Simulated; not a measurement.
Level of theory: DFT PBE, scalar-relativistic, plane waves, PAW. Several structures of Zn2O were relaxed, and the powder pattern of one of them was computed from 10° to 70° in 2θ (λ = 1.5406 Å; lines under 1 % are left out).

Cu Kα1 powder pattern (kinematic, no thermal factors).
```
2θ (°)  relative intensity
 18.11                   2
 34.01                 100
 35.67                  64
 36.70                  36
 41.73                  10
 45.83                  63
 55.62                  42
 59.78                  39
 61.18                   8
```

Question: Which structure gives it?
A.

```cif
data_structure
_symmetry_space_group_name_H-M 'P-3m1'
_symmetry_Int_Tables_number 164
_cell_length_a 3.0215
_cell_length_b 3.0215
_cell_length_c 4.6265
_cell_angle_alpha 90.000
_cell_angle_beta 90.000
_cell_angle_gamma 120.000
_cell_volume 36.58
loop_
_atom_site_label
_atom_site_type_symbol
_atom_site_symmetry_multiplicity
_atom_site_Wyckoff_symbol
_atom_site_fract_x
_atom_site_fract_y
_atom_site_fract_z
_atom_site_occupancy
Zn1 Zn 2 d 0.66667 0.33333 0.71783 1
O1 O 1 a 0.00000 0.00000 0.00000 1
```

B.

```cif
data_structure
_symmetry_space_group_name_H-M 'I4_1/amd:1'
_symmetry_Int_Tables_number 141
_cell_length_a 2.7549
_cell_length_b 2.7549
_cell_length_c 19.2255
_cell_angle_alpha 90.000
_cell_angle_beta 90.000
_cell_angle_gamma 90.000
_cell_volume 145.91
loop_
_atom_site_label
_atom_site_type_symbol
_atom_site_symmetry_multiplicity
_atom_site_Wyckoff_symbol
_atom_site_fract_x
_atom_site_fract_y
_atom_site_fract_z
_atom_site_occupancy
Zn1 Zn 8 e 0.00000 0.00000 0.43163 1
O1 O 4 a 0.00000 0.00000 0.00000 1
```

C.

```cif
data_structure
_symmetry_space_group_name_H-M 'R-3m:H'
_symmetry_Int_Tables_number 166
_cell_length_a 3.0913
_cell_length_b 3.0913
_cell_length_c 14.6820
_cell_angle_alpha 90.000
_cell_angle_beta 90.000
_cell_angle_gamma 120.000
_cell_volume 121.51
loop_
_atom_site_label
_atom_site_type_symbol
_atom_site_symmetry_multiplicity
_atom_site_Wyckoff_symbol
_atom_site_fract_x
_atom_site_fract_y
_atom_site_fract_z
_atom_site_occupancy
Zn1 Zn 6 c 0.66667 0.33333 0.91378 1
O1 O 3 a 0.00000 0.00000 0.00000 1
```

Answer: C. Its strongest line, at 2θ = 34.01°, has d = λ/(2 sin θ) = 2.634 Å and is the (1 0 1) reflection of the conventional R-3m cell with a = 3.091 Å, c = 14.682 Å. The others have their strongest lines at 39.5° (A); 32.8° (B).

The cells needn't be stable.
